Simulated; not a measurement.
HfZr3Se8 (P-3m1)

Computed with an electronic-structure code, DFT PBE, scalar-relativistic, plane waves, PAW.

Cutoff 420 eV; k points 6×6×6 on the computed 12-atom cell (Γ-centred); Gaussian smearing, width 0.02 eV; no spin polarisation.

The structure is relaxed at this level of theory with its symmetry kept, and needn't be the ground state of this composition.

```cif
data_structure
_symmetry_space_group_name_H-M 'P-3m1'
_symmetry_Int_Tables_number 164
_cell_length_a 7.5837
_cell_length_b 7.5837
_cell_length_c 6.9210
_cell_angle_alpha 90.000
_cell_angle_beta 90.000
_cell_angle_gamma 120.000
_cell_volume 344.71
loop_
_atom_site_label
_atom_site_type_symbol
_atom_site_symmetry_multiplicity
_atom_site_Wyckoff_symbol
_atom_site_fract_x
_atom_site_fract_y
_atom_site_fract_z
_atom_site_occupancy
Zr1 Zr 3 e 0.00000 0.50000 0.00000 1
Hf1 Hf 1 a 0.00000 0.00000 0.00000 1
Se1 Se 6 i 0.33116 0.16558 0.77157 1
Se2 Se 2 d 0.33333 0.66667 0.77100 1
```

| Quantity | Value |
| --- | --- |
| Space group | P-3m1 (No. 164) |
| Volume per atom | 28.73 Å³ |
| Formation energy from the elements' standard states (uncorrected) | -1.355 eV/atom |
| Kohn–Sham band gap | 0.41 eV |
| Orbital (Löwdin) character of the top 1 eV of the valence band | Se 4p 89 % |
| Orbital (Löwdin) character of the lowest 1 eV of the conduction band | Zr 4d 65 %, Se 4p 17 %, Hf 5d 13 % |

Spin-orbit coupling is left out, which matters for the bands of heavy elements. The cell holds layers, chains or molecules and no dispersion correction was added, so their binding is poorly described.

The cell was found from a structure generator's guess, not taken from experiment. Kohn–Sham gaps at this level usually fall short of measured ones. Löwdin shares on free-atom orbitals overweight diffuse shells in the empty bands.

Wall time of the runs with 12 atoms in the input, where recorded: PBE single point, 6 min; PBE cell relaxation, 11 min. They ran on one thread of Intel Xeon Platinum 8259CL (Skylake/Cascade Lake). Launch command: `dft run input.yaml --threads 1 --pin off --max-ram 2560MiB --backend cpu --events-out ev --progress --plain --runs-dir out`. This isn't a like-for-like benchmark. The hosts were shared with other jobs. The program was a development build.
